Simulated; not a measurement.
Level of theory: DFT PBE, scalar-relativistic, plane waves, PAW. All cells share a 420 eV cutoff and Γ-centred k meshes spaced at most about 0.3 Å⁻¹ (about 0.25 or finer for metals, 2π included). No spin polarisation.

Temperature and zero-point effects are left out.

Two forms of Be3As2 were relaxed alike.

A.

```xyz
5
Lattice="1.8326 1.0580 7.6808 -1.8326 1.0580 7.6808 0.0000 -2.1161 7.6808" Properties=species:S:1:pos:R:3 pbc="T T T"
Be    0.0000    0.0000    0.0000
Be    0.0000    0.0000    6.8786
Be    0.0000    0.0000   16.1637
As    0.0000    0.0000    9.3546
As    0.0000    0.0000   13.6877
```

B.

```xyz
5
Lattice="3.6281 0.0000 0.0000 -1.8140 3.1420 0.0000 0.0000 0.0000 6.0150" Properties=species:S:1:pos:R:3 pbc="T T T"
Be    1.8140    1.0473    5.3626
Be    0.0000    0.0000    3.0075
Be    0.0000    2.0947    0.6524
As    0.0000    2.0947    4.4039
As    1.8140    1.0473    1.6111
```

Question: Which form is favoured at zero pressure, and by what margin per atom?

Answer: B is lower, by 45 meV/atom. A has space group R-3m (No. 166), 17.9 Å³/atom and a gap of 0.14 eV on its mesh; B has the anti-La2O3 (A sesquioxide) type, space group P-3m1 (No. 164), 13.7 Å³/atom and no gap. Counting As atoms around Be (those within 1.25 times the shortest such distance or 1.15 times the sum of covalent radii; the shortest distance is added where it is long for a bond; a slash parts the counts of unlike sites), A has Be 4/6 from 2.7 Å and B has Be 4/6. Even the lower one lies +0.06 eV/atom against the reference forms of the elements (uncorrected), so neither is stable at this level. In A, Be on a site of symmetry -3m has 6 Be at 2.26 Å and 6 As at 2.70 Å; Be on a site of symmetry 3m is surrounded by 3 Be at 2.26 Å, 3 As at 2.29 Å, 1 As at 2.48 Å and 3 Be at 2.66 Å; As has 3 Be at 2.29 Å, 1 Be at 2.48 Å and 3 Be at 2.70 Å. In B, Be on a site of symmetry 3m is surrounded by 4 As at 2.26–2.30 Å and 3 Be at 2.47 Å; around Be on a site of symmetry -3m lie 6 As at 2.52 Å; around As lie 4 Be at 2.26–2.30 Å and 3 Be at 2.52 Å. Both come from invented guesses. Shaken at random and relaxed again, B falls into a cell with space group C2 (No. 5), 122 meV/atom lower and the lowest form computed, so it is a saddle point or a shallow minimum.

No dispersion correction is applied, so the spacing and binding between layers, chains or molecules are poorly described (R-3m), and this can change margins and order among such cells. Kohn–Sham gaps at this level usually fall short of measured ones. Cells without such a test can be saddle points. Some structure types and database cells were kept out of the candidates from the start, so a known form may be missing.
